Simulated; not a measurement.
Molecular dynamics on a 2×2×2 supercell (16 atoms) of SnTe (rocksalt), relaxed with r2SCAN. Forces come from PBE: a Langevin thermostat at fixed volume, 1300 K, steps of 1.5 fs. Classical nuclei, no spin polarisation; a few dozen steps show the first response, not equilibrium.

```yaml
crystal:
  lattice:
    - [0.0, 6.3786600663, 6.3786600663]
    - [6.3786600663, 0.0, 6.3786600663]
    - [6.3786600663, 6.3786600663, 0.0]
  atoms:
    - { symbol: Sn, position: [0.0, 0.0, 0.0] }
    - { symbol: Te, position: [0.25, 0.25, 0.25] }
    - { symbol: Sn, position: [0.0, 0.0, 0.5] }
    - { symbol: Te, position: [0.25, 0.25, 0.75] }
    - { symbol: Sn, position: [0.0, 0.5, 0.0] }
    - { symbol: Te, position: [0.25, 0.75, 0.25] }
    - { symbol: Sn, position: [0.0, 0.5, 0.5] }
    - { symbol: Te, position: [0.25, 0.75, 0.75] }
    - { symbol: Sn, position: [0.5, 0.0, 0.0] }
    - { symbol: Te, position: [0.75, 0.25, 0.25] }
    - { symbol: Sn, position: [0.5, 0.0, 0.5] }
    - { symbol: Te, position: [0.75, 0.25, 0.75] }
    - { symbol: Sn, position: [0.5, 0.5, 0.0] }
    - { symbol: Te, position: [0.75, 0.75, 0.25] }
    - { symbol: Sn, position: [0.5, 0.5, 0.5] }
    - { symbol: Te, position: [0.75, 0.75, 0.75] }
kpoints:
  mp_grid: { grid: [2, 2, 2] }
hamiltonian:
  xc: pbe
scf:
  occupations: { method: fermi_dirac, width: 0.112 }
md:
  ensemble: nvt_langevin
  temperature: 1300
  timestep: 1.5
  n_steps: 40
  initial_velocities: maxwell_boltzmann
  seed: 7228
```

Command: `dft run input.yaml --threads 4 --pin off --max-ram 3686MiB --backend cpu --events-out ev --progress --plain --runs-dir out`. It ended after 7.6 min on 4 threads of Arm Neoverse N1, on a shared host, load about 0.8 per core; peak host memory 2.3 GiB.

```
step  t (fs)  T (K)  free energy F from step 0 (meV/atom)  kinetic energy (meV/atom)  largest force (eV/Å)
   0       0   1219                                   0.0                      157.5                  0.00
   1     1.5   1252                                   0.0                      161.8                  0.03
   2       3   1219                                   0.2                      157.6                  0.07
   3     4.5   1211                                   0.4                      156.6                  0.10
   4       6   1147                                   0.7                      148.3                  0.14
   5     7.5   1222                                   1.1                      157.9                  0.17
   6       9   1175                                   1.5                      151.9                  0.20
   7    10.5   1220                                   2.1                      157.7                  0.23
   8      12   1155                                   2.7                      149.2                  0.26
   9    13.5   1152                                   3.4                      148.9                  0.29
  10      15   1180                                   4.2                      152.6                  0.32
  11    16.5   1077                                   5.1                      139.2                  0.35
  12      18   1082                                   6.1                      139.9                  0.38
  13    19.5   1050                                   7.1                      135.7                  0.42
  14      21   1044                                   8.2                      135.0                  0.45
  15    22.5   1134                                   9.5                      146.6                  0.49
  16      24   1166                                  10.9                      150.7                  0.54
  17    25.5   1124                                  12.5                      145.3                  0.59
  18      27   1023                                  14.0                      132.2                  0.63
  19    28.5    999                                  15.6                      129.1                  0.67
  20      30   1007                                  17.3                      130.2                  0.70
  21    31.5    982                                  18.9                      126.9                  0.74
  22      33    990                                  20.6                      128.0                  0.77
  23    34.5    954                                  22.2                      123.3                  0.79
  24      36    979                                  23.9                      126.6                  0.82
  25    37.5    938                                  25.6                      121.2                  0.84
  26      39   1000                                  27.4                      129.2                  0.86
  27    40.5   1063                                  29.4                      137.4                  0.88
  28      42   1051                                  31.4                      135.8                  0.91
  29    43.5   1093                                  33.4                      141.3                  0.93
  30      45   1050                                  35.4                      135.8                  0.95
  31    46.5   1057                                  37.4                      136.6                  0.97
  32      48   1104                                  39.3                      142.7                  1.00
  33    49.5   1126                                  41.4                      145.6                  1.03
  34      51   1141                                  43.7                      147.4                  1.06
```

The temperature starts at 1219 K, is lowest at step 25 (938 K, 37.5 fs) and ends at 1141 K. By the last step the atoms have moved 0.22 Å in the root mean square, the drift of the whole cell taken out, 0.37 Å at most. The job's limit cut the run after 34 of 40 steps.

Positions (Å) and forces (eV/Å) at step 34:
```
Sn  -0.019   0.026  -0.045    -0.203  -0.150  -0.390
Te   3.143   3.383   3.104     0.096  -0.429   0.540
Sn   3.325   2.981  -0.301    -0.203   0.105   1.038
Te   6.454   6.415   3.128    -0.161  -0.067   0.271
Sn   3.302  -0.014   3.017     0.027   0.255   0.227
Te   6.482   3.238   6.440    -0.221  -0.104  -0.348
Sn   6.429   3.197   3.357    -0.267  -0.347  -0.606
Te   9.573   6.393   6.664    -0.310  -0.169  -0.651
Sn   0.053   3.006   2.883     0.290   0.387   0.839
Te   2.983   6.349   6.435     0.613  -0.005   0.098
Sn   3.258   6.464   3.209    -0.036  -0.453   0.033
Te   6.361   9.466   6.622     0.123   0.479  -0.160
Sn   3.047   2.983   6.444     0.234   0.183  -0.697
Te   6.366   6.473   9.534     0.130  -0.045   0.274
Sn   6.407   6.430   6.229     0.069  -0.090   0.157
Te   9.616   9.581   9.616    -0.183   0.451  -0.627
```
